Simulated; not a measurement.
A set of 12 reactions (hydrogen abstraction), with CCSD(T)/CBS values in kJ/mol:

```
                                                                  reaction      ΔE
                     `[F][GaH][O][SiH3]` + Cl• → `[F][Ga][O][SiH3]`• + HCl   -84.0
              `C[SiH](F)[SeH]` + `F[C](F)F`• → `C[Si](F)[SeH]`• + `FC(F)F`   -66.8
                              `Cl[SiH2]Cl` + `[CH3]`• → `Cl[SiH]Cl`• + CH₄   -64.1
                           `F[SiH2]C[SiH3]` + F• → `F[SiH2]C[SiH2]`• + H–F  -184.9
              `Cl[SiH2][S][GeH2][Cl]` + F• → `Cl[SiH][S][GeH2][Cl]`• + H–F  -194.7
`Cl[SiH2][S][GeH2][Cl]` + `F[C](F)F`• → `Cl[SiH][S][GeH2][Cl]`• + `FC(F)F`   -77.6
                                `CO[SiH2]S` + `[CH3]`• → `CO[SiH]S`• + CH₄   -65.6
                                         `CCC` + `[OH]`• → `C[CH]C`• + H₂O   -82.4
      `Cl[SiH2][S][GeH2][Cl]` + `[SiH3]`• → `Cl[SiH][S][GeH2][Cl]`• + SiH₄    -5.6
                                      `N[SiH3]` + F• → `[NH][SiH3]`• + H–F   -98.7
                                          `BS` + `[CH3]`• → `[BH]S`• + CH₄    -9.0
                               `[Cl][AlH][Cl]` + H• → `[Cl][Al][Cl]`• + H₂   -90.0
```

Computed with an electronic-structure code on PBE0-D4/def2-TZVP structures; ΔE is electronic, products minus reactants. CBS: MP2 limit from def2 TZ/QZ plus the TZ coupled-cluster correction, frozen cores. Small cases extrapolate CCSD(T) itself. Functionals use def2-TZVPP. B3LYP here is the variant with VWN-RPA as its local correlation; programs differ in this. Open shells (•) are unrestricted, without spin–orbit coupling. Spin–orbit coupling would lower the free atoms: a little for Cl, F. For Ga, Ge, Se outer-core shells are correlated without core-valence functions, so the limit isn't a true one: a few kJ/mol of doubt a bond, and 10 to 20 or more in all where bonds break to atoms. Scalar relativity is left out up to krypton. One conformer a species, not always the lowest.

Question: Give the mean, mean absolute and largest difference (level minus CCSD(T)/CBS, kJ/mol) for: PBE-D4, r2SCAN-D4, PBE0-D4, ωB97X-V, ωB97M-V, B2PLYP, PBE, PBE0, B3LYP, HF/def2-TZVPP, CCSD/def2-TZVPP, CCSD(T)/def2-TZVPP, MP2/def2-QZVPP, MP2/CBS(def2). (Estimate.)

Answer: the program gave:
| level | mean | mean absolute | largest |
| --- | --- | --- | --- |
| PBE-D4 | -16.5 | 16.5 | -30.4 |
| r2SCAN-D4 | -5.1 | 6.7 | -19.5 |
| PBE0-D4 | -3.9 | 5.5 | -16.1 |
| ωB97X-V | 6.0 | 7.5 | 18.2 |
| ωB97M-V | 3.3 | 6.3 | 15.0 |
| B2PLYP | -0.1 | 4.2 | 7.5 |
| PBE | -16.9 | 16.9 | -31.9 |
| PBE0 | -4.2 | 5.5 | -17.4 |
| B3LYP | -3.2 | 5.4 | -12.7 |
| HF/def2-TZVPP | 43.7 | 43.7 | 109.2 |
| CCSD/def2-TZVPP | 7.9 | 7.9 | 20.0 |
| CCSD(T)/def2-TZVPP | 4.1 | 4.1 | 11.9 |
| MP2/def2-QZVPP | -7.1 | 8.5 | -23.5 |
| MP2/CBS(def2) | -8.6 | 10.0 | -28.0 |

The largest T1 diagnostic in the set is 0.018, for `[BH]S`• (customary mark 0.045).

CCSD(T)/CBS is a level of theory with its own doubt, and the functionals carry their triple-zeta basis error, so these figures describe this set and don't rank the functionals.

Wall-clock times of runs on species here (2 to 11 atoms): PBE-D4/def2-TZVPP single point (31 runs), 0.1 to 14 s each on 2 to 4 threads, plus one NVIDIA H100 GPU for one of the runs; r2SCAN-D4/def2-TZVPP single point (31 runs), 0.2 to 20 s each on 2 to 4 threads, plus one NVIDIA H100 GPU for one of the runs; wB97X-V/def2-TZVPP single point (31 runs), 0.15 to 35 s each on 2 to 4 threads, plus one NVIDIA H100 GPU for one of the runs; wB97M-V/def2-TZVPP single point (31 runs), 0.15 to 46 s each on 2 to 4 threads, plus one NVIDIA H100 GPU for one of the runs; CCSD(T)/def2-QZVPP single point (15 runs), 0.15 to 49 s each on 2 to 4 threads, plus one NVIDIA H100 GPU for 2 of the runs; PBE0-D4/def2-TZVP vibrational analysis (28 runs), 0.15 s to 2 min each on 2 to 4 threads, plus one NVIDIA H100 GPU for 3 of the runs. They ran on various AMD EPYC, Arm Neoverse and Intel Xeon processors (where recorded). Some hosts and some GPUs were shared, and the program was a development build.
